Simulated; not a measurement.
## What DFT gives for CSeCl2

```
Cl C Se
1.0
     1.84411    3.19410    0.00000
    -1.84411    3.19410    0.00000
     0.00000    0.00000   12.86857
Cl C Se
4 2 2
Direct
  0.33333 0.33333 0.09900
  0.66667 0.66667 0.59900
  0.33333 0.33333 0.40100
  0.66667 0.66667 0.90100
  0.00000 0.00000 0.00000
  0.00000 0.00000 0.50000
  0.66667 0.66667 0.25000
  0.33333 0.33333 0.75000
```

Single point with PBE, no spin polarisation. Cutoff 420 eV, PAW datasets, 11×11×3 Γ-centred k mesh, fermi-dirac filling (width 0.1 eV).

(1) Is the cell too large or too small?

(2) Where is the largest force?

(3) What happens at the Fermi level?

(4) Is it stable against the elements?

(5) Describe some of the short contacts.

Origin: a known structure type with other elements, at an estimated volume, so it need not be a known compound. Caveats: many states at the Fermi level without spin polarisation, so a magnetic state may lie lower.

## Answers

(1) The pressure is -1.6 GPa (compression positive), so with the atoms held at these fractions the cell would first shrink. The principal stresses -4.0, -4.0, 3.1 GPa differ, so its shape would change too.

(2) The largest is on Cl1 (and as large on other atoms): 0.28 eV/Å, components (0.00, 0.00, -0.28). It makes 59° with the line to a nearest neighbour, C5 at 2.48 Å.

(3) It is a metal, with about 8.2 states/eV a cell as the mean within 0.25 eV of the Fermi level, mostly Se p (59 %), Cl p (19 %) and C p (18 %).

(4) 1.68 eV an atom against the elements' usual phases (free molecules for gases, crystals otherwise, with no correction for O₂ or N₂), so at this geometry it isn't bound against them. Relaxing would lower it.

(5) Cl–C at 2.48 Å: least valence density 0.31 e/Å³ and ELF 0.35 there. Cl–Se at 2.88 Å: least valence density 0.21 e/Å³ and ELF 0.23 there. Both are smooth PAW fields, read partly inside the augmentation spheres.

The run behind this (8 atoms in its input) needed 53 s of wall time on one thread (processor not recorded). The program was a development build.
